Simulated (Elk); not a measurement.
# Structural energies of virtual metals along a row

Elk 11.2.3 (with local patches), all-electron APW+lo under PBE, scalar-relativistic bands without spin–orbit coupling, R·Kmax = 7.5, k spacing 0.17 Å⁻¹, smearing 0.05 to 0.08 eV. Each row is a metal of one kind of atom with the nuclear charge Z (fractional values are virtual atoms), in bcc, fcc and hcp (c/a = 1.62) at the volume given, which was set and not relaxed, so trends mix Z with V. N(EF) comes from the interpolated density of states. Spin is left out. Energies are extrapolated to zero smearing and carry up to 10 meV/atom of mesh noise.

| Z | V (Å³/atom) | fcc − bcc (meV/atom) | hcp − bcc (meV/atom) | N(EF) bcc (states/eV) | sphere radius (bohr) |
| --- | --- | --- | --- | --- | --- |
| 72.75 | 18.22 | 163 | ? | 1.64 | 2.58 |
| 73.78 | 15.63 | 603 | ? | 0.34 | 2.45 |
| 76.00 | 14.28 | -753 | -891 | 1.30 | 2.38 |
| 78.00 | 14.72 | ? | -22 | 0.98 | 2.40 |
| 78.47 | 16.74 | -45 | 8 | 0.75 | 2.51 |
| 79.00 | 16.88 | -26 | -15 | 0.29 | 2.51 |
| 79.82 | 27.46 | 18 | 30 | 0.30 | 2.60 |
| 81.26 | 33.18 | -9 | -3 | 0.48 | 2.60 |

Problem. What belongs in the row "72.75", column "hcp − bcc (meV/atom)"?

Solution. 220.

Problem. Fill in "fcc − bcc (meV/atom)" for the row "78.00".

Solution. -117.

Problem. Give the missing entry: row "73.78", column "hcp − bcc (meV/atom)".

Solution. 683.

Run times: 24 timed runs behind this needed 11 s to 2.3 min of wall time each (median 27 s), on one thread of various Arm Neoverse and Intel Xeon processors. Launch command: `OMP_NUM_THREADS=1 elk`. The hosts were shared with other jobs, which can slow a run.
